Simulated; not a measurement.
Level of theory: DFT PBE, scalar-relativistic, plane waves, PAW. Settings: cutoff 420 eV, Γ-centred meshes spaced at most about 0.3 Å⁻¹, and about 0.25 Å⁻¹ or finer for metals (2π included), Gaussian smearing. No spin polarisation.

Each guess is relaxed in cell and atoms at zero pressure, on a coarse mesh first where it starts far from rest and then on a converged one. The steps can't lower the symmetry of the start, but it can rise. Energies are static (0 K, no zero-point motion).

Two unrelaxed guesses for ZrSi₄Pd:

A.

```cif
data_structure
_symmetry_space_group_name_H-M 'P6/mmm'
_symmetry_Int_Tables_number 191
_cell_length_a 5.1147
_cell_length_b 5.1147
_cell_length_c 4.5115
_cell_angle_alpha 90.000
_cell_angle_beta 90.000
_cell_angle_gamma 120.000
_cell_volume 102.21
loop_
_atom_site_label
_atom_site_type_symbol
_atom_site_symmetry_multiplicity
_atom_site_Wyckoff_symbol
_atom_site_fract_x
_atom_site_fract_y
_atom_site_fract_z
_atom_site_occupancy
Zr1 Zr 1 a 0.00000 0.00000 0.00000 1
Si1 Si 4 h 0.33333 0.66667 0.67785 1
Pd1 Pd 1 b 0.00000 0.00000 0.50000 1
```

B.

```cif
data_structure
_symmetry_space_group_name_H-M 'F-43m'
_symmetry_Int_Tables_number 216
_cell_length_a 6.9824
_cell_length_b 6.9824
_cell_length_c 6.9824
_cell_angle_alpha 90.000
_cell_angle_beta 90.000
_cell_angle_gamma 90.000
_cell_volume 340.42
loop_
_atom_site_label
_atom_site_type_symbol
_atom_site_symmetry_multiplicity
_atom_site_Wyckoff_symbol
_atom_site_fract_x
_atom_site_fract_y
_atom_site_fract_z
_atom_site_occupancy
Zr1 Zr 4 d 0.25000 0.25000 0.75000 1
Si1 Si 16 e 0.87413 0.37413 0.87413 1
Pd1 Pd 4 a 0.00000 0.00000 0.00000 1
```

Problem. Where do they end, and which end is lower?

Solution. B ends lower, by 21 meV/atom. A: P6/mmm at 17.0 Å³/atom → P6/mmm at 15.7 Å³/atom; B: F-43m at 14.2 Å³/atom → F-43m at 15.1 Å³/atom. Counting Si atoms around Pd and Zr (those within 1.25 times the shortest such distance or 1.15 times the sum of covalent radii; the shortest distance is added where it is long for a bond), the end of A has Zr 12, Pd 12 and the end of B has Zr 12, Pd 12 from 3.0 Å. The end of A holds Si–Si nets (shortest 2.46 Å); the end of B holds Si–Si bonds in all directions (shortest 2.49 Å). End of A. Conventional cell: a = 4.359 Å, c = 5.739 Å. Zr has 2 Pd at 2.87 Å and 12 Si at 3.00 Å; Si has 4 Si at 2.46–2.52 Å, 3 Pd at 2.80 Å and 3 Zr at 3.00 Å; around Pd lie 12 Si at 2.80 Å and 2 Zr at 2.87 Å. End of B. Conventional cell: a = 7.130 Å. Zr has 12 Si at 2.96 Å and 4 Pd at 3.09 Å; Si has 6 Si at 2.49–2.55 Å, 3 Pd at 2.95 Å and 3 Zr at 2.96 Å; Pd has 12 Si at 2.95 Å and 4 Zr at 3.09 Å.

Ends held by symmetry can be saddle points. Neither end is the lowest form computed: that has space group P4/mmm (No. 123) and lies 194 meV/atom below the better end. For metals, differences of a few meV/atom aren't resolved. Some candidate types were left out of the draw beforehand, so a known form may be missing.
